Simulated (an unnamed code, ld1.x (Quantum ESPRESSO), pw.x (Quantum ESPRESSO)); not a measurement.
# From atom to crystal: TM potential for Ru (Z = 44)

ruthenium, norm-conserving Troullier–Martins (Kleinman–Bylander form), made with ld1.x (Quantum ESPRESSO) 7.5 (PBE, scalar-relativistic). Core [Kr], reference 4d7 5s1 5p0. Waves: 5s (bound): rc 2.94 bohr; 5p (bound, empty): rc 4.20 bohr; 4d (bound): rc 1.40 bohr; 4f channel at 0.45 Ry: rc 3.65 bohr. Local part: all-electron potential smoothed inside 3.10 bohr (lloc = -2). Core correction: Bessel-smoothed model core inside 1.15 bohr.

Atomic tests: cutoffs needed: 55 Ry and 70 Ry (the cutoffs (Ry, on a coarse ladder) from which the occupation-weighted sum of valence levels, in a spherical-Bessel basis at the reference potential, stays within 10 and 1 mRy of its value at 400 Ry); ghost test: no extra level below or beside the all-electron valence levels (s, p, d, f tested) (spherical-Bessel basis up to 400 Ry, 20 bohr box); configuration tests: 1 of 7 tests not solved or not reliable.

Crystal test: fcc Ru in pw.x 7.5, no spin, 15³ k-points, Fermi–Dirac smearing 0.01 Ry, cutoffs 85/340 Ry. The reference is all-electron LAPW (unnamed code) with the same functional, mesh and smearing; V0 and B0 come from Birch–Murnaghan fits to the pressures at five volumes. Errors are pseudo minus all-electron; Δ is the rms difference of the E(V) curves that follow from these fits, minima aligned, over ±6 % about the mean V0. Mesh and smearing are coarse, so the numbers serve the comparison and aren't converged zero-temperature values; the lattice is a test structure that the element need not adopt.

All-electron: a0 = 3.812 Å (V0 = 13.85 Å³/atom), B0 = 303.1 GPa.

Q: How far does the potential miss the all-electron equation of state?

A: mean pressure error (GPa): +14.56; a0 (Å): 3.870; a0 error (%): +1.52; B0 error (%): -6.3; Δ (meV/atom): 41.1. The largest radius (4.20 bohr) exceeds half the bond length (2.54 bohr), so the spheres overlap, which is one possible source of error among others. This is a poor potential for the solid. Atomic configuration tests: 1 of 7 tests not solved or not reliable.

```
V (Å³/atom)  P all-electron (GPa)  P pseudo (GPa)
     13.123                 18.67           35.81
     13.469                  9.10           24.82
     13.814                  0.83           15.27
     14.159                 -6.32            6.96
     14.505                -12.49           -0.25
```

Q: At the middle volume, how do free energy and pressure move when the wave cutoff is lowered (ecutrho kept at four times it)?

A:

```csv
cutoff (Ry),shift of F (meV/atom),shift of P (GPa)
38,+2101.8,-98.40
51,+209.6,-15.79
68,+3.1,-0.51
```

The run at the middle volume (120 k-points, 7 iterations) took about 13 s on one core of a shared host (Neoverse-V2, 96 threads, 742 GiB, load 41).
